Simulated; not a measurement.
Method: DFT PBE, scalar-relativistic, plane waves, PAW, and for the lanthanide a 4f-in-core norm-conserving potential. Cutoff 690 eV, Γ-centred meshes of about 0.25 Å⁻¹ or finer for metals and 0.3 Å⁻¹ for insulators (2π included), Gaussian smearing. No spin polarisation.

All energies are static (0 K, no zero-point motion).

Two forms of TbW were relaxed alike.

A.

```
CELL_PARAMETERS angstrom
2.49636 -5.55802 0.00000
2.49636 5.55802 0.00000
0.00000 0.00000 3.50969
ATOMIC_POSITIONS crystal
Tb 0.63712 0.36288 0.25000
Tb 0.36288 0.63712 0.75000
W 0.92263 0.07737 0.25000
W 0.07737 0.92263 0.75000
```

B.

```
CELL_PARAMETERS angstrom
3.41135 -4.14783 0.00000
3.41135 4.14783 0.00000
0.00000 0.00000 3.24719
ATOMIC_POSITIONS crystal
Tb 0.70288 0.29712 0.00000
Tb 0.29712 0.70288 0.00000
W 0.17164 0.17164 0.50000
W 0.82835 0.82835 0.50000
```

**Question.** Which form is favoured at zero pressure, and by what margin per atom?

**Answer.** A is lower, by 102 meV/atom. A has the CrB type, space group Cmcm (No. 63), 24.3 Å³/atom and no gap on its mesh; B has space group Cmmm (No. 65), 23.0 Å³/atom and no gap. Counting all near atoms (those within 1.25 times the shortest distance at each site), A has Tb 11, W 2 and B has Tb 13, W 1. The lower one is the more open, so pressure narrows the difference. Even the lower one lies +0.47 eV/atom against the reference forms of the elements (uncorrected), so neither is stable at this level. In A, around Tb lie 5 W at 3.12–3.17 Å, 2 W at 3.45 Å, 4 Tb at 3.51–3.52 Å and 4 Tb at 3.95 Å; W is surrounded by 2 W at 2.46 Å, 5 Tb at 3.12–3.17 Å, 2 Tb at 3.45 Å and 2 W at 3.51 Å. In B, Tb is surrounded by 8 W at 3.18–3.24 Å and 5 Tb at 3.25–3.50 Å; W is surrounded by 1 W at 2.34 Å, 8 Tb at 3.18–3.24 Å and 2 W at 3.25 Å. Both come from trial cells of a structure search, whose lowest cell (R-3m, 22.3 Å³/atom) lies 51 meV/atom below the lower of the two.

These runs have no spin–orbit coupling, which can matter for W. Cells relaxed within their symmetry can be saddle points. Some types were kept out of the candidates beforehand, so the set may lack a known form.

The lanthanide is trivalent by construction, without f bands, f moments or other valences.

Timing: 3 of the runs behind this (PBE cell relaxation; inputs of 4 to 6 atoms) took 49 s to 1.9 min of wall time each, on one thread of Intel Xeon 6975P-C (Granite Rapids). Launch command: `dft run input.yaml --threads 1 --pin off --max-ram 2816MiB --backend cpu --events-out ev --progress --plain --runs-dir out`. The hosts were shared, and the program was a development build.
